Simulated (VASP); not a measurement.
# MoS₂: layer in an electric field

MoS₂, sheet, 3 atoms in the cell. PBE; PAW potentials S, Mo_sv (PBE set).

Crystal: single layer, 1T (octahedral); Vacuum (Å): 10; k-point spacing in the plane (1/Å): 0.25; In-plane mesh in multiples of three: yes; Starting cell: layer relaxed first with the same functional; Layers: 1; Field step (eV/Å): 0.1.

## Input

INCAR.step1:
```
PREC = Accurate ; ENCUT = 340
EDIFF = 1E-7 ; ISMEAR = 0
SIGMA = 0.02 ; LREAL = False
LASPH = True ; ALGO = Normal
NELM = 150 ; LWAVE = False
LCHARG = False ; GGA = PE
KPAR = 4 ; LDIPOL = True
IDIPOL = 3 ; DIPOL = 0.5 0.5 0.5
AMIN = 0.01 ; EFIELD = -0.4
```

INCAR.step2, as INCAR.step1 but for:
```
- EFIELD = -0.4
+ EFIELD = -0.2
```

INCAR.step3 changes the same tag again: EFIELD = -0.1.

INCAR.step4, as INCAR.step3 but for:
```
- EFIELD = -0.1
```

INCAR.step5 to INCAR.step7 change the same tag again: EFIELD = 0.1, 0.2, 0.4.

KPOINTS:
```
Automatic mesh
0
Gamma
  12 12 1
  0 0 0
```

POSCAR:
```
MoS2
1.0
    3.1821500438      0.0000000000      0.0000000000
    1.5910750219      2.7558227766      0.0000000000
    0.0000000000      0.0000000000     13.1824455552
S Mo
2 1
Direct
    0.0000000000      0.0000000000      0.3792922928
    0.6666666667      0.6666666667      0.6207077072
    0.3333333333      0.3333333333      0.4999999999
```

Commands (each step's output is kept before the next begins):
```
cat potpaw_PBE.64/S/POTCAR potpaw_PBE.64/Mo_sv/POTCAR > POTCAR
cp INCAR.step1 INCAR
mpirun -np 4 vasp_std > vasp.out
rm WAVECAR CHG
cp INCAR.step2 INCAR
mpirun -np 4 vasp_std > vasp.out
rm WAVECAR CHG
cp INCAR.step3 INCAR
mpirun -np 4 vasp_std > vasp.out
rm WAVECAR CHG
cp INCAR.step4 INCAR
mpirun -np 4 vasp_std > vasp.out
rm WAVECAR CHG
cp INCAR.step5 INCAR
mpirun -np 4 vasp_std > vasp.out
rm WAVECAR CHG
cp INCAR.step6 INCAR
mpirun -np 4 vasp_std > vasp.out
rm WAVECAR CHG
cp INCAR.step7 INCAR
mpirun -np 4 vasp_std > vasp.out
```

## Result

- Polarisability along the normal (Å³ per cell): 3.63
- 4 pi alpha over area (Å): 5.20

Field series:

| EFIELD (eV/Å) | dipole along z (e Å, as printed) | gap on the mesh (eV) |
|---|---|---|
| -0.400 | -0.1008 | 0.000 |
| -0.200 | -0.0504 | 0.000 |
| -0.100 | -0.0252 | 0.000 |
| 0.000 | 0.0000 | 0.000 |
| 0.100 | 0.0252 | 0.000 |
| 0.200 | 0.0504 | 0.000 |
| 0.400 | 0.1008 | 0.000 |

Limits: In strong fields electrons can gather in the vacuum; the last points may hold such a state; the ions are held, so this is the electronic part of the response.

VASP 6.6.1 took 61 s on 4 cores (Intel Xeon 6975P-C (Granite Rapids)), a shared host.
